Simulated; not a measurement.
# How an unstable SbP2 structure lowers its energy

Computed with DFT PBE, scalar-relativistic, plane waves, PAW. All cells share a 420 eV cutoff and Γ-centred k meshes spaced at most 0.3 Å⁻¹ (0.19 for metals, 2π included).

The start was the rutile type (P4_2/mnm, No. 136), relaxed within its symmetry. A cell of 6 atoms (1 times the primitive one) was then disturbed at random, relaxed without symmetry and relaxed once more on a fine mesh. The k mesh leaves about 4 meV/atom of noise in metals. Spin–orbit coupling is left out.

Before:

```cif
data_structure
_symmetry_space_group_name_H-M 'P4_2/mnm'
_symmetry_Int_Tables_number 136
_cell_length_a 6.1885
_cell_length_b 6.1885
_cell_length_c 3.9593
_cell_angle_alpha 90.000
_cell_angle_beta 90.000
_cell_angle_gamma 90.000
_cell_volume 151.63
loop_
_atom_site_label
_atom_site_type_symbol
_atom_site_symmetry_multiplicity
_atom_site_Wyckoff_symbol
_atom_site_fract_x
_atom_site_fract_y
_atom_site_fract_z
_atom_site_occupancy
Sb1 Sb 2 a 0.00000 0.00000 0.00000 1
P1 P 4 f 0.30236 0.30236 0.00000 1
```

After:

```cif
data_structure
_symmetry_space_group_name_H-M 'P1'
_symmetry_Int_Tables_number 1
_cell_length_a 5.4222
_cell_length_b 5.4551
_cell_length_c 5.9811
_cell_angle_alpha 91.931
_cell_angle_beta 90.750
_cell_angle_gamma 116.944
_cell_volume 157.54
loop_
_atom_site_label
_atom_site_type_symbol
_atom_site_symmetry_multiplicity
_atom_site_Wyckoff_symbol
_atom_site_fract_x
_atom_site_fract_y
_atom_site_fract_z
_atom_site_occupancy
Sb1 Sb 1 a 0.01956 0.01668 0.00231 1
Sb2 Sb 1 a 0.49048 0.47091 0.49260 1
P1 P 1 a 0.67895 0.96921 0.67771 1
P2 P 1 a 0.22990 0.73796 0.76052 1
P3 P 1 a 0.23965 0.76747 0.38225 1
P4 P 1 a 0.84146 0.53776 0.18461 1
```

Task: Is this a distortion of the same structure or a reconstruction, and what lowers the energy?

Result: A reconstruction, from P4_2/mnm (No. 136) to P1 (No. 1). Each P has on average 2 Sb contacts in place of 3, longer on average (2.63 → 2.73 Å); P–P bonds form, at 2.24 Å; the metal becomes a semiconductor on the mesh (0.18 eV).

Task: What does it gain?

Result: 611 meV/atom, with the volume going from 25.27 to 26.26 Å³/atom. Against the elements the energy goes from 0.83 to 0.21 eV/atom, so the compound stays hypothetical.

Cost: 4 runs of about 15 core-minutes in all, on Intel Xeon 6975P-C (Granite Rapids) (shared hosts).